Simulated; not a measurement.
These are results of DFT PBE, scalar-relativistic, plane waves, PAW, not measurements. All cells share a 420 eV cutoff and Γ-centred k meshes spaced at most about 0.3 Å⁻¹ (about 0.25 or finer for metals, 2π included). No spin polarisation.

All energies are static (0 K, no zero-point motion).

Two forms of MgCd₂SO₂ were relaxed alike.

A.

```
CELL_PARAMETERS angstrom
3.55990 0.00000 0.00000
-1.77995 3.08296 0.00000
0.00000 0.00000 9.76101
ATOMIC_POSITIONS crystal
Mg 0.00000 0.00000 0.00000
Cd 0.33333 0.66667 0.68836
Cd 0.66667 0.33333 0.31164
S 0.00000 0.00000 0.50000
O 0.00000 0.00000 0.81063
O 0.00000 0.00000 0.18937
```

B.

```
CELL_PARAMETERS angstrom
3.80909 0.00000 0.00000
0.00000 4.57020 0.00000
0.00000 0.00000 5.70068
ATOMIC_POSITIONS crystal
Mg 0.50000 0.50000 0.50000
Cd 0.00000 0.00000 0.25402
Cd 0.00000 0.00000 0.74598
S 0.50000 0.50000 0.00000
O 0.00000 0.50000 0.50000
O 0.50000 0.00000 0.00000
```

Problem. Which form is favoured at zero pressure, and by what margin per atom?

Solution. A is lower, by 258 meV/atom. A has space group P-3m1 (No. 164), 17.9 Å³/atom and no gap on its mesh; B has space group Pmmm (No. 47), 16.5 Å³/atom and no gap. Counting O or S atoms around Cd and Mg (for each partner element, those within 1.25 times its shortest distance or 1.15 times the sum of covalent radii, where it is the nearest in units of that sum or under 1.3; a plus sign parts groups by distance over the sum of covalent radii), A has Mg 2, Cd 6 and B has Mg 2+2, Cd 4. The lower one is the more open, so pressure narrows the difference. Both come from invented guesses. The lowest form computed isn't among them: it has space group I4/mmm (No. 139), 16.5 Å³/atom and lies 227 meV/atom below the best shown.

The zero gap of P-3m1 may come from the functional, which often closes small gaps. Cells relaxed within their symmetry can be saddle points. Some candidate types were left out of the draw beforehand, so a known form may be missing.
